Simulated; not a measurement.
Equation of state of vanadium, dhcp

The calculation used DFT, PBE, plane waves (420 eV) with PAW, scalar-relativistic.

The cell is scaled uniformly from the relaxed one, with fractional coordinates and shape fixed. Energies are extrapolated to zero smearing, pressures are those at the given smearing. Magnetic state: spin not included.

| V (Å³/atom) | E − E₀ (meV/atom) | P (GPa) |
| --- | --- | --- |
| 12.206 | 129.4 | 28.29 |
| 12.761 | 52.8 | 17.00 |
| 13.316 | 11.7 | 7.70 |
| 13.871 | 0.0 | 0.03 |
| 14.426 | 12.5 | -6.27 |
| 14.981 | 44.8 | -11.45 |
| 15.535 | 93.4 | -15.69 |

**Question.** Fit a third-order Birch-Murnaghan equation.

**Answer.** V₀ = 13.84 Å³/atom, B₀ = 175 GPa, B₀′ = 3.8.

Timing: 7 timed runs behind this (PBE equation of state) took 11 to 17 s of wall time each (median 13 s), on one thread of Intel Xeon Platinum 8259CL (Skylake/Cascade Lake). Shared hosts; development build.
